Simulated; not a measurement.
**Relaxing phosphorus (omega (AlB2-type))**

Computed with an electronic-structure code, DFT, r2SCAN, plane waves (500 eV) with PAW, scalar-relativistic. The PAW files were generated under PBE, with cores re-solved for the functional.

k-point mesh 8×8×12, Fermi-Dirac smearing 0.1 eV, no spin polarisation. Cell and atoms relax.

Starting structure:

```yaml
crystal:
  lattice:
    - [4.4144220315, 0.0, 0.0]
    - [-2.2072110158, 3.8230016223, 0.0]
    - [0.0, 0.0, 2.7060407053]
  atoms:
    - { symbol: P, position: [0.0, 0.0, 0.0] }
    - { symbol: P, position: [0.3333333333, 0.6666666667, 0.5] }
    - { symbol: P, position: [0.6666666667, 0.3333333333, 0.5] }
hamiltonian:
  xc: r2scan
  pseudopotentials:
    kind: paw
    paw:
      P: "pseudopotentials/P.paw"
basis:
  ecutwfc: 500
  fft_grid_basis: typed
kpoints:
  mp_grid: { grid: [8, 8, 12], shift: [0, 0, 0] }
magnetization:
  spin_polarized: false
scf:
  occupations: { method: fermi_dirac, width: 0.1 }
relax:
  max_steps: 60
  f_tol: 0.01
  cell: {}
output:
  write_density: true
  write_potential: true
  elf: true
  volumetric_format: npy
```

**Question.** What cell does the relaxation end in?

**Answer.** P6/mmm with a = 4.475 Å, c = 2.499 Å (c/a = 0.558); 14.45 Å³ per atom against 15.22 at the start (-5.1 %).

**Question.** How much energy does the relaxation gain?

**Answer.** 42.5 meV per atom.

Path of the relaxation (the plane waves are chosen anew near the end, which can shift the energy a little):

| step | E − E(final) (meV/atom) | V (Å³/atom) | P (GPa) | max force (eV/Å) |
| --- | --- | --- | --- | --- |
| 0 | 42.54 | 15.223 | -4.44 | 0.000 |
| 1 | 12.09 | 14.487 | -0.57 | 0.000 |
| 2 | 2.74 | 14.166 | 2.15 | 0.000 |
| 3 | 0.03 | 14.450 | -0.08 | 0.000 |
| 4 | -0.08 | 14.456 | -0.03 | 0.000 |
| 5 | -0.09 | 14.450 | 0.00 | 0.000 |
| 6 | 0.00 | 14.450 | -0.01 | 0.000 |

The r2SCAN relaxation behind this (3 atoms in its input) took 60 s on one thread of Intel Xeon Platinum 8259CL (Skylake/Cascade Lake). The command was `dft run input.yaml --threads 1 --pin off --max-ram 3584MiB --backend cpu --events-out ev --progress --plain --runs-dir out`. The host was shared, so the time is rough. The program was a development build.
